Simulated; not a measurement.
An input:

```yaml
crystal:
  lattice:
    - [3.5796464555, 0.0, 0.0]
    - [0.0, 3.5796464555, 0.0]
    - [0.0, 0.0, 3.5796464555]
  atoms:
    - { symbol: Na, position: [0.0, 0.0, 0.0] }
hamiltonian:
  xc: rpbe
  pseudopotentials:
    kind: paw
    paw:
      Na: "pseudopotentials/Na.paw"
basis:
  ecutwfc: 420
  fft_grid_basis: typed
kpoints:
  mp_grid: { grid: [10, 10, 10], shift: [0, 0, 0] }
magnetization:
  spin_polarized: false
scf:
  occupations: { method: fermi_dirac, width: 0.1 }
  lower_state_search: "off"
output:
  stress: true
```

Output

```
Engine: dft, aarch64-unknown-linux-gnu
Pseudopotentials: kind: paw
Pseudopotential: Na, paw, valence charge 9, recommended cutoff 420 eV (normal) 
Functional definition: RPBE
  parameter kappa = 0.804
  parameter beta = 0.06672455060314922
  exchange = rpbe_x(kappa = kappa, mu = beta*pi^2/3)
  correlation = pbe_c(beta = beta)
Crystal: 1 atoms, lattice volume = 45.869 Å³
Basis set: ecut = 420 eV, 895 PW (Γ)
Bands: 9, of which v1, the nominal top of the filled ones, is band 5 counted from 1 (4 counted from 0)
Symmetry: 48 space group operations
Space group: Pm-3m (ITA 221), of the structure as read, at distance tolerance 3.6e-5 Å
k-points: 56 of 1000
Non-local potential: Na, projectors of the file, l = 0: 3, l = 1: 2, l = 2: 1
PAW form: soft (Blöchl's): semilocal exchange-correlation on the pseudo side does not see the compensation charge
PAW frozen core: Na, regenerated for the run's functional, and the local potential with it (the file was generated under x = pbe(κ = 0.804, μ = 0.2195149727645171), c = pbe(β = 0.06672455060314922))
PAW one-centre angular grid: Na, 110 points (default); XC on 64 Gauss nodes
Initial density: superposition of atomic densities (neutral atoms: chi_scale 0, normalization atom), corrected by the library's trained network
Initial wavefunctions: pseudopotential atomic-orbital guess
Functional: x = rpbe, c = pbe(β = 0.06672455060314922)
SCF iter   1: F=—  HF=-1488.993784 eV  |F-HF|=—  |Δ(HF+E_count)|=         —  Δρ=1.88e-3  dr2=1.14e-3  ethr=1.77e-3  ⟨swp⟩=5.3  Hψ=3238  notcnv=0
SCF iter   2: F=—  HF=-1488.993399 eV  |F-HF|=—  |Δ(HF+E_count)|=   3.85e-4  Δρ=6.29e-4  dr2=3.75e-4  ethr=1.27e-5  ⟨swp⟩=2.1  Hψ=1169  notcnv=0
SCF iter   3: F=—  HF=-1488.993474 eV  |F-HF|=—  |Δ(HF+E_count)|=   7.47e-5  Δρ=2.79e-4  dr2=5.97e-5  ethr=4.17e-6  ⟨swp⟩=1.0  Hψ=500  notcnv=0
SCF iter   4: F=—  HF=-1488.993483 eV  |F-HF|=—  |Δ(HF+E_count)|=   9.06e-6  Δρ=1.07e-5  dr2=5.91e-8  ethr=6.64e-7  ⟨swp⟩=1.4  Hψ=522  notcnv=0
iter 5 did not close the SCF: its close was put off for the readings that it lacked (scf_convergence_deferred on its scf_iter line)
SCF iter   5: F=-1488.993483 eV  HF=-1488.993483 eV  |F-HF|=1.95e-9  |Δ(HF+E_count)|=   1.57e-7  Δρ=3.50e-6  dr2=2.02e-9  ethr=6.57e-10  ⟨swp⟩=2.0  Hψ=766  notcnv=0
SCF iter   6: F=-1488.993483 eV  HF=-1488.993483 eV  |F-HF|=3.64e-11  |Δ(HF+E_count)|=  7.57e-10  Δρ=4.46e-7  dr2=2.97e-11  ethr=2.24e-11  ⟨swp⟩=1.0  Hψ=1481  notcnv=0
SCF 1 converged in 6 iterations: F = -1488.993483 eV  dr2 = 2.97e-11
SCF converged after 6 iterations
Free energy (F): -1488.993483 eV
Harris-Foulkes:  -1488.993483 eV  (|F-HF|=3.64e-11)
Internal energy: -1488.976039 eV  (E = F + TS)
E sigma→0 (E₀):  -1488.984761 eV
Entropy (-TS):   -0.017444 eV (-17.444 meV/atom)
Fermi energy:    1.073552 eV
--- Per-component energies (eV) ---
  E_band       = -250.025038
  E_kinetic    = 119.873004
  E_local      = -1518.579356  (includes V_loc(G=0)·N_el)
  E_nonlocal   = 114.674962
  E_hartree    = 561.221829
  E_xc         = -38.489243
  E_vxc        = -49.095161  (∫ρ·V_xc dr)
  E_paw        = -265.407883  (= ΣΔE_a)
  E_vpaw       = -39.342267  (= ΣTr[D̂ρ^β])
  E_aug_tail   = -0.000040  (compensation charges beyond the density's cutoff)
  E_ewald      = -462.244295
  E_core_change = -0.025019  (= ΣΔE_core)
  E_smearing   = -0.017444  (= −TS)
  E_closure    = -0.000000  (closes the sum)
  Σ components = -1488.993483   (vs F -1488.993483, Δ=0.00e0)
--- Stress (GPa, compression-positive) ---
       -0.372576       0.000000       0.000000
        0.000000      -0.372576       0.000000
        0.000000       0.000000      -0.372576
  P = ⅓ Tr σ = -0.3726 GPa (-3.726 kbar)
```

Time and hardware: the RPBE equation of state behind this took 0.58 s of wall time on 2 threads (processor not recorded). The program was a development build.
